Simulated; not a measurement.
SiGeO4 on the sites of tetragonal HfO2 (relaxed group P2_1/m) (it has left that coordination) at its r2SCAN geometry, run in a PAW code at 3 levels of theory. Note: simulated data, non-magnetic, for a generated structure that need not be the stable one.

The r2SCAN input:
```yaml
crystal:
  lattice:
    - [5.9463354322, 0.0, 0.6681920908]
    - [0.0, 3.6491982671, 0.0]
    - [0.800747661, 0.0, 5.8682761915]
  atoms:
    - { symbol: Si, position: [0.1927419717, 0.25, 0.202178465] }
    - { symbol: Si, position: [0.8072580283, 0.75, 0.797821535] }
    - { symbol: O, position: [0.3305268699, 0.25, 0.9271281811] }
    - { symbol: O, position: [0.6694731301, 0.75, 0.0728718189] }
    - { symbol: O, position: [0.1309789577, 0.75, 0.2181948066] }
    - { symbol: O, position: [0.8690210423, 0.25, 0.7818051934] }
    - { symbol: Ge, position: [0.1876337458, 0.25, 0.7025555586] }
    - { symbol: Ge, position: [0.8123662542, 0.75, 0.2974444414] }
    - { symbol: O, position: [0.3347051089, 0.25, 0.4069764352] }
    - { symbol: O, position: [0.6652948911, 0.75, 0.5930235648] }
    - { symbol: O, position: [0.1038318194, 0.75, 0.7218786238] }
    - { symbol: O, position: [0.8961681806, 0.25, 0.2781213762] }
kpoints:
  mp_grid: { grid: [4, 8, 4] }
  band_path:
    path:
      - [0.0, 0.0, 0.0]
      - [0.0, 0.5, 0.0]
      - [0.5, 0.5, 0.0]
      - [0.5, 0.0, 0.0]
      - [0.5, 0.0, 0.5]
      - [0.5, 0.5, 0.5]
      - [0.0, 0.5, 0.5]
      - [0.0, 0.0, 0.5]
    npoints: 1
hamiltonian:
  xc: r2scan
scf:
  occupations: { method: fixed }
  n_extra_bands: 7
output:
  forces: true
  stress: true
  eigenvalues: true
```

Main results, then, where recorded, the levels near the gap in eV from the Fermi energy (columns number the bands from 0), one row a point of the path (Γ, Z, D, B, A, E, C₂, Y₂):
```
Crystal: 12 atoms, lattice volume = 125.385 Å³
Symmetry: 4 space group operations
Space group: P21/m (ITA 11)
```
```
Basis set: ecut = 500 eV, 3201 PW (Γ)
Bands: 49, of which v1, the nominal top of the filled ones, is band 42 counted from 1 (41 counted from 0)
k-points: 50 of 128
Free energy (F): -14438.168342 eV
Fermi energy:    6.089786 eV
--- Forces (eV/Å), atoms counted from 1 ---
  atom   1  Si      0.00281      0.00000      0.00046
  atom   2  Si    -0.00281      0.00000    -0.00046
  atom   3  O     -0.00022      0.00000      0.00164
  atom   4  O       0.00022      0.00000    -0.00164
  atom   5  O       0.00225      0.00000    -0.00031
  atom   6  O     -0.00225      0.00000      0.00031
  atom   7  Ge      0.00162      0.00000    -0.00043
  atom   8  Ge    -0.00162      0.00000      0.00043
  atom   9  O     -0.00127      0.00000    -0.00224
  atom  10  O       0.00127      0.00000      0.00224
  atom  11  O       0.00197      0.00000      0.00014
  atom  12  O     -0.00197      0.00000    -0.00014
--- Stress (GPa, compression-positive) ---
        0.039551       0.000000       0.000149
        0.000000       0.046940       0.000000
        0.000153       0.000000       0.045436
  P = ⅓ Tr σ = 0.0440 GPa (0.440 kbar)
```
```tsv
band_38	band_39	band_40	band_41	band_42	band_43	band_44
-1.094	-1.006	-0.082	0.000	4.314	6.319	8.716
-0.421	-0.421	-0.201	-0.201	6.373	6.373	9.170
-0.466	-0.466	-0.201	-0.201	6.518	6.518	9.235
-1.085	-0.710	-0.457	-0.087	5.279	6.093	8.600
-0.806	-0.686	-0.661	-0.507	6.507	6.635	8.857
-0.298	-0.298	-0.230	-0.230	7.793	7.793	9.366
-0.193	-0.193	-0.092	-0.092	7.641	7.641	9.141
-0.757	-0.672	-0.507	-0.352	6.215	6.354	8.842
```

With r2SCAN the gap is 4.31 eV and direct, at Γ.

HSE06. Against the first input these blocks differ (the band path and keys that only write files left aside):
```yaml
kpoints:
  mp_grid: { grid: [4, 4, 4] }
hamiltonian:
  xc: hse06
```

```
Basis set: ecut = 420 eV, 2427 PW (Γ)
Bands: 49, of which v1, the nominal top of the filled ones, is band 42 counted from 1 (41 counted from 0)
k-points: 30 of 64
Exchange kernel: α = 0.2500, screened, ω = 0.2079 Å⁻¹, Wigner–Seitz truncation, v(0) = 1039.0117 eV·Å³, q-mesh 4×4×4
hybrid outer 1: dexx = +3.860e-2 eV, tail = 1.47e-4 eV
hybrid outer 2: dexx = +1.720e-6 eV, tail = 4.46e-8 eV, Δε = 3.31e-3 eV, ΔF = 1.69e-2 eV/Å
hybrid outer 3: dexx = +1.086e-9 eV, tail = 5.75e-10 eV, Δε = 4.05e-5 eV, ΔF = 8.70e-5 eV/Å
Free energy (F): -14406.808461 eV
Fermi energy:    5.228760 eV
--- Forces (eV/Å), atoms counted from 1 ---
  atom   1  Si    -0.05332      0.00000      0.00146
  atom   2  Si      0.05332      0.00000    -0.00146
  atom   3  O     -0.17435      0.00000      0.01536
  atom   4  O       0.17435      0.00000    -0.01536
  atom   5  O     -0.13399      0.00000      0.02162
  atom   6  O       0.13399      0.00000    -0.02162
  atom   7  Ge    -0.09133      0.00000      0.01877
  atom   8  Ge      0.09133      0.00000    -0.01877
  atom   9  O     -0.16912      0.00000      0.03409
  atom  10  O       0.16912      0.00000    -0.03409
  atom  11  O     -0.10609      0.00000      0.01385
  atom  12  O       0.10609      0.00000    -0.01385
--- Stress (GPa, compression-positive) ---
       -0.601207       0.000000       0.028447
        0.000000      -0.584252       0.000000
        0.028447       0.000000      -0.440198
  P = ⅓ Tr σ = -0.5419 GPa (-5.419 kbar)
```
```tsv
band_38	band_39	band_40	band_41	band_42	band_43	band_44
-1.139	-0.974	-0.112	0.000	5.507	7.631	9.875
-0.386	-0.386	-0.258	-0.258	7.622	7.622	10.317
-0.448	-0.448	-0.258	-0.258	7.784	7.784	10.384
-1.145	-0.802	-0.461	-0.117	6.519	7.376	9.733
-0.862	-0.726	-0.705	-0.560	7.839	7.964	10.084
-0.340	-0.340	-0.205	-0.205	9.188	9.188	10.553
-0.187	-0.187	-0.120	-0.120	9.017	9.017	10.322
-0.812	-0.714	-0.554	-0.393	7.516	7.657	10.061
```

The HSE06 gap is direct at Γ: 5.51 eV. With the atoms held, the mean pressure is -0.5 GPa (compression positive). The stress of a hybrid is loosely converged here.

Q: In the first input these blocks are replaced (the band path and keys that only write files left aside):
```yaml
kpoints:
  mp_grid: { grid: [4, 4, 4] }
hamiltonian:
  xc: pbe0
```
What comes out?

A:
```
Basis set: ecut = 420 eV, 2427 PW (Γ)
Bands: 49, of which v1, the nominal top of the filled ones, is band 42 counted from 1 (41 counted from 0)
k-points: 30 of 64
Exchange kernel: α = 0.2500, full range, Wigner–Seitz truncation, v(0) = 13448.0686 eV·Å³, q-mesh 4×4×4
hybrid outer 1: dexx = +4.800e-2 eV, tail = 1.83e-4 eV
hybrid outer 2: dexx = +2.860e-6 eV, tail = 6.30e-8 eV, Δε = 3.49e-3 eV, ΔF = 1.57e-2 eV/Å
hybrid outer 3: dexx = +1.356e-9 eV, tail = 9.79e-10 eV, Δε = 4.50e-5 eV, ΔF = 7.55e-5 eV/Å
Free energy (F): -14407.859956 eV
Fermi energy:    4.829002 eV
--- Forces (eV/Å), atoms counted from 1 ---
  atom   1  Si    -0.03714      0.00000    -0.00131
  atom   2  Si      0.03714      0.00000      0.00131
  atom   3  O     -0.17941      0.00000      0.01926
  atom   4  O       0.17941      0.00000    -0.01926
  atom   5  O     -0.13407      0.00000      0.02172
  atom   6  O       0.13407      0.00000    -0.02172
  atom   7  Ge    -0.07866      0.00000      0.01714
  atom   8  Ge      0.07866      0.00000    -0.01714
  atom   9  O     -0.17509      0.00000      0.03210
  atom  10  O       0.17509      0.00000    -0.03210
  atom  11  O     -0.10959      0.00000      0.01419
  atom  12  O       0.10959      0.00000    -0.01419
--- Stress (GPa, compression-positive) ---
       -0.701669       0.000000       0.022879
        0.000000      -0.608032       0.000000
        0.022879       0.000000      -0.587405
  P = ⅓ Tr σ = -0.6324 GPa (-6.324 kbar)
```
```tsv
band_38	band_39	band_40	band_41	band_42	band_43	band_44
-1.146	-0.973	-0.120	0.000	6.253	8.404	10.646
-0.390	-0.390	-0.266	-0.266	8.390	8.390	11.090
-0.453	-0.453	-0.266	-0.266	8.553	8.553	11.158
-1.154	-0.811	-0.466	-0.124	7.282	8.148	10.498
-0.874	-0.733	-0.715	-0.567	8.614	8.738	10.859
-0.349	-0.349	-0.209	-0.209	9.968	9.968	11.327
-0.192	-0.192	-0.126	-0.126	9.796	9.796	11.095
-0.824	-0.724	-0.560	-0.398	8.286	8.427	10.839
```
PBE0 gives a direct gap of 6.25 eV at Γ. The mean pressure at these positions is -0.6 GPa, compression counted positive. (The program warns that its thresholds are loose for a hybrid's stress.)

The hybrids run on coarser meshes, which limits their stresses and small splittings of levels.

Totals of different functionals can't be compared.

The runs are scalar-relativistic, without spin-orbit coupling.

Wall times with 12 atoms in the input: r2SCAN single point, 5.3 s; PBE band structure, 7.8 s; r2SCAN relaxation, 25 s; PBE0 single point, 50 s; HSE06 single point, 62 s; PBE relaxation, 2.1 min. They ran on one NVIDIA H100 GPU, with 2 threads of AMD EPYC 7R13 (Zen 3). Each time covers all that its run computed. The hosts were shared, and the program was a development build.
